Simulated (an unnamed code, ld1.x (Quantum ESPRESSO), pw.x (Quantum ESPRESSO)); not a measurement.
From atom to crystal: RRKJ potential for carbon

- Element: C (Z = 6)
- Generator: ld1.x (Quantum ESPRESSO) 7.5
- Type: norm-conserving RRKJ (Kleinman–Bylander form)
- Functional: PBE
- Relativity: scalar-relativistic
- Frozen core: [He]
- Valence charge: 4
- Reference configuration: 2s1 2p3
- Partial waves: 2p (bound): rc 2.66 bohr; 3d channel at 0.3 Ry: rc 2.50 bohr; 2s (bound): rc 1.30 bohr
- Local potential: the s channel
- Core correction: a·sin(br)/r model core inside 0.60 bohr
- rho0: 0.02

Atomic tests: cutoffs needed: 30 Ry and 70 Ry (the cutoffs (Ry, on a coarse ladder) from which the occupation-weighted sum of valence levels, in a spherical-Bessel basis at the reference potential, stays within 10 and 1 mRy of its value at 400 Ry); ghost test: no extra level below or beside the all-electron valence levels (p, d, s, f tested) (spherical-Bessel basis up to 400 Ry, 20 bohr box); configuration tests: 1 of 7 tests not solved or not reliable.

Crystal test: sc C in pw.x 7.5, no spin, 18³ k-points, Fermi–Dirac smearing 0.01 Ry, cutoffs 85/340 Ry. The reference is all-electron LAPW (unnamed code) with the same functional, mesh and smearing; V0 and B0 come from Birch–Murnaghan fits to the pressures at five volumes. Errors are pseudo minus all-electron; Δ is the rms difference of the E(V) curves that follow from these fits, minima aligned, over ±6 % about the mean V0. Mesh and smearing are coarse, so the numbers serve the comparison and aren't converged zero-temperature values; the lattice is a test structure that the element need not adopt.

All-electron: a0 = 1.777 Å (V0 = 5.61 Å³/atom), B0 = 325.5 GPa.

**Question.** How far does the potential miss the all-electron equation of state?

**Answer.** mean pressure error (GPa): -23.78. The pressure does not cross zero within the volumes sampled, so no fit is given. The largest radius (2.66 bohr) exceeds half the bond length (1.66 bohr), so the spheres overlap, which is one possible source of error among others. This is a poor potential for the solid. Atomic configuration tests: 1 of 7 tests not solved or not reliable.

| V (Å³/atom) | P all-electron (GPa) | P pseudo (GPa) |
| --- | --- | --- |
| 5.160 | 31.71 | -4.12 |
| 5.296 | 20.87 | -8.08 |
| 5.432 | 11.16 | -11.78 |
| 5.568 | 2.49 | -15.28 |
| 5.704 | -5.20 | -18.61 |

**Question.** At the middle volume, how do free energy and pressure move when the wave cutoff is lowered (ecutrho kept at four times it)?

**Answer.**

```csv
cutoff (Ry),shift of F (meV/atom),shift of P (GPa)
38,+49.3,-0.54
51,+46.1,-1.06
68,+11.5,-1.83
```

The run at the middle volume (220 k-points, 7 iterations) took about 4.1 s on one core of a shared host (Neoverse-V2, 96 threads, 742 GiB, load 63).
